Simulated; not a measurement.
# Mg2CdS3: a bulk modulus from differences

The structure comes from a proposed guess, relaxed at this level; another structure or a mixture of phases may lie lower.

Theory: DFT PBE, scalar-relativistic, plane waves, PAW. The final run on the 12-atom cell used 420 eV, a Γ-centred 6×6×4 mesh, 0.02 eV smearing and no spin polarisation.

```
Mg Cd S
1.0
     6.13926   -3.54453    0.00000
     6.13926    3.54453    0.00000
     0.00000    0.00000    6.62193
Mg Cd S
4 2 6
Direct
  0.49784 0.16605 0.49857
  0.50216 0.83395 0.99857
  0.16605 0.49784 0.99857
  0.83395 0.50216 0.49857
  0.17045 0.82955 0.49803
  0.82955 0.17045 0.99803
  0.17594 0.82406 0.88646
  0.48907 0.16718 0.87168
  0.51093 0.83282 0.37168
  0.82406 0.17594 0.38646
  0.16718 0.48907 0.37168
  0.83282 0.51093 0.87168
```

The cell was set to several volumes, with shape and atoms relaxed at each where symmetry leaves them free. Pressure is positive in compression, and energies count from the lowest row.

| row | V (Å³/atom) | P (GPa) | ΔE (meV/atom) | gap on mesh (eV) |
| --- | --- | --- | --- | --- |
| 1 | 21.134 | 9.12 | 73.6 | 3.07 |
| 2 | 21.855 | 6.28 | 39.1 | 2.94 |
| 3 | 22.575 | ? | ? | ? |
| 4 | 23.296 | 1.78 | 3.9 | 2.69 |
| 5 | 24.016 | 0.01 | 0.0 | 2.56 |
| 6 | 24.737 | -1.50 | 3.4 | 2.45 |
| 7 | 25.457 | -2.80 | 13.2 | 2.34 |
| 8 | 26.418 | -4.24 | 34.4 | 2.20 |

Question: Find B = −V·ΔP/ΔV from rows 4 and 6 and from rows 1 and 2, and from the two its slope B′ and its value B0 at zero pressure.

Answer: Rows 4 and 6 give −(23.296 + 24.737)/2 × (-1.50 − (1.78))/(24.737 − 23.296) = 54.7 GPa at a mean pressure of 0.14 GPa. Rows 1 and 2 give −(21.134 + 21.855)/2 × (6.28 − (9.12))/(21.855 − 21.134) = 84.7 GPa at a mean pressure of 7.70 GPa. So B′ = (84.7 − 54.7)/(7.70 − (0.14)) = 3.97 and B0 = 54.7 − 3.97 × (0.14) = 54.1 GPa. A third-order Birch–Murnaghan fit to all the energies gives B0 = 54.4 GPa and B′ = 4.2.

Question: Estimate the pressure and energy of row 3.

Answer: From row 5, V0 = 24.016 × (1 + (0.01)/54.1) = 24.020 Å³/atom. Murnaghan's form P = (B0/B′)·[(V0/V)^B′ − 1] gives (54.1/3.97) × [(24.020/22.575)^3.97 − 1] = 3.81 GPa; the computed pressure is 3.86 GPa, so the estimate is off by -0.05 GPa. The work of compression from row 4, with the mean of the two pressures, gives ΔE = 3.9 + (3.81 + 1.78)/2 × (23.296 − 22.575)/160.2 × 1000 = 16.5 meV/atom (1 eV/Å³ = 160.2 GPa); the computed value is 16.5 meV/atom.

Question: Fit the gap against pressure through the other rows and estimate it at the computed pressure of row 3.

Answer: Over the 7 rows the mean pressure is 1.2357 GPa and the mean gap is 2.607 eV. The sums of products of deviations are S_xx = 143.2 and S_xy = 9.169, so the slope is 9.169/143.2 = 0.06403 (r = 0.99, rms misfit 0.04 eV). At 3.86 GPa the line gives 2.607 + (0.06403) × (3.86 − 1.2357) = 2.78 eV. The computed value is 2.81 eV, so the line is off by -0.03 eV, no more than the largest miss among the fitted rows (0.06 eV).

Kohn–Sham gaps at this level usually fall short of measured ones. All volumes keep the k mesh of the relaxed cell. A later test with randomly moved atoms came back to the same energy, though modes that don't fit the test's cell weren't probed.

Wall time of the runs with 12 atoms in the input, where recorded: PBE cell relaxation (2 runs), 13 to 70 s each; PBE fixed-volume relaxation (7 runs), 78 to 99 s each. They ran on one thread of Intel Xeon 6975P-C (Granite Rapids). Launch command: `dft run input.yaml --threads 1 --pin off --max-ram 2560MiB --backend cpu --events-out ev --progress --plain --runs-dir out`. Each time covers all that its run computed. The hosts were shared, so the times are rough. The program was a development build.
